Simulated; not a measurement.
EuP, relaxed from a wurtzite start to space group P6_3/mmc (read at 0.02 Å)

The computed numbers are results of PBE+U (U_eff = 6 eV on Eu 4f), scalar-relativistic (collinear spin) in a plane-wave PAW code at 420 eV, 6×6×6 k-mesh, Gaussian smearing of 0.05 eV. The datasets are the program's generated set soft_2.

```cif
data_structure
_symmetry_space_group_name_H-M 'P 1'
_symmetry_Int_Tables_number 1
_cell_length_a 5.1710
_cell_length_b 5.1710
_cell_length_c 5.8704
_cell_angle_alpha 90.000
_cell_angle_beta 90.000
_cell_angle_gamma 120.000
_cell_volume 135.94
loop_
_atom_site_label
_atom_site_type_symbol
_atom_site_fract_x
_atom_site_fract_y
_atom_site_fract_z
_atom_site_occupancy
Eu1 Eu 0.66667 0.33333 0.06257 1
Eu2 Eu 0.33333 0.66667 0.56257 1
P1 P 0.66667 0.33333 0.56263 1
P2 P 0.33333 0.66667 0.06263 1
```

The structure was built from a prototype; whether the compound forms in it isn't claimed.

The geometry is fixed. Moments are started on Eu in several ways. Signs follow the order of those atoms. q is the propagation vector of an order in a doubled cell, in units of this cell's reciprocal vectors; doubled cells take an equivalent mesh or are counted from a ferromagnetic run in the same cell, unless said otherwise. Energies count from the first row, the state in which the cell was relaxed.

The starts:
- ferromagnetic
- no spin polarisation
- antiferromagnetic in the cell, signs +-
- antiparallel, q = (0, 0, 1/2), signs ++--
- antiparallel, q = (0, 1/2, 0), signs ++--
- antiparallel, q = (0, 1/2, 1/2), signs ++--

Q: Which start ends lowest?

A: Lowest: antiparallel, q = (0, 0, 1/2), signs ++--, though «antiparallel, q = (0, 1/2, 1/2), signs ++--» lies within 0.6 meV/atom, too near to part.

```
                                      start  largest typed moment (μB)  ΔE (meV/atom)  gap on the mesh (eV)  P (GPa)        final spin moments (μB)
                              ferromagnetic                      7.44*            0.0                 metal      0.0               Eu 6.77; P -0.07
                       no spin polarisation                       0.00         3446.4                  0.52     -6.8                           none
    antiferromagnetic in the cell, signs +-                      6.00*           -5.6                 metal     -0.1                 Eu 6.79, -6.79
  antiparallel, q = (0, 0, 1/2), signs ++--                      6.00*          -12.4                 metal     -0.1  Eu 6.77, -6.77; P -0.19, 0.19
  antiparallel, q = (0, 1/2, 0), signs ++--                      6.00*           -8.5                 metal     -0.1  Eu 6.77, -6.77; P -0.13, 0.13
antiparallel, q = (0, 1/2, 1/2), signs ++--                      6.00*          -11.8                 metal     -0.2  Eu 6.78, -6.78; P -0.07, 0.07
```

A star marks runs that didn't start from the typed moments alone: they went on from the state of an earlier run.

The row without spin polarisation prices the pairing of the open shell's electrons, in one of several fillings that the shell can take under U, not a magnetic ordering energy.

Only orders that fit these small cells were tried, so the real crystal's order may be another.

Scalar-relativistic only: spin–orbit splittings of the heavy atoms' levels are missing. Site moments are of spin, integrated over atomic spheres.

Run times: 8 of the runs behind this (inputs of 4 to 8 atoms) took 6.7 to 74 s of wall time each (median 17 s), on 2 threads of AMD EPYC 9R45 (Zen 5). Of these: PBE+U single point (6 runs, 4 to 8 atoms), 6.7 to 33 s each; PBE+U fixed-volume relaxation (4 atoms), 17 s. Launch command: `dft run input.yaml --threads 2 --pin off --max-ram 2662MiB --backend cpu --events-out ev --progress --plain --runs-dir out`. This isn't a like-for-like benchmark. The hosts were shared with other jobs. The program was a development build.
